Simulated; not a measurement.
**Equation of state of tantalum, fcc**

Method: DFT, revPBE, plane waves (420 eV) with PAW, scalar-relativistic. The PAW files were generated under PBE, with cores re-solved for the functional.

The cell is scaled uniformly from the relaxed one, with fractional coordinates and shape fixed. Energies are extrapolated to zero smearing, pressures are those at the given smearing. Magnetic state: spin not included.

| V (Å³/atom) | E − E₀ (meV/atom) | P (GPa) |
| --- | --- | --- |
| 16.777 | 192.2 | 29.97 |
| 17.539 | 79.6 | 18.09 |
| 18.302 | 18.4 | 8.26 |
| 19.064 | 0.0 | 0.12 |
| 19.827 | 16.8 | -6.63 |
| 20.590 | 62.9 | -12.21 |
| 21.352 | 133.1 | -16.81 |

Problem. Fit a third-order Birch-Murnaghan equation.

Solution. V₀ = 19.06 Å³/atom, B₀ = 185 GPa, B₀′ = 3.7.

Run times: 7 timed runs behind this (revPBE equation of state) took 0.73 to 1.3 s of wall time each (median 0.91 s), on 2 threads of Arm Neoverse V2. The hosts were shared, and the program was a development build.
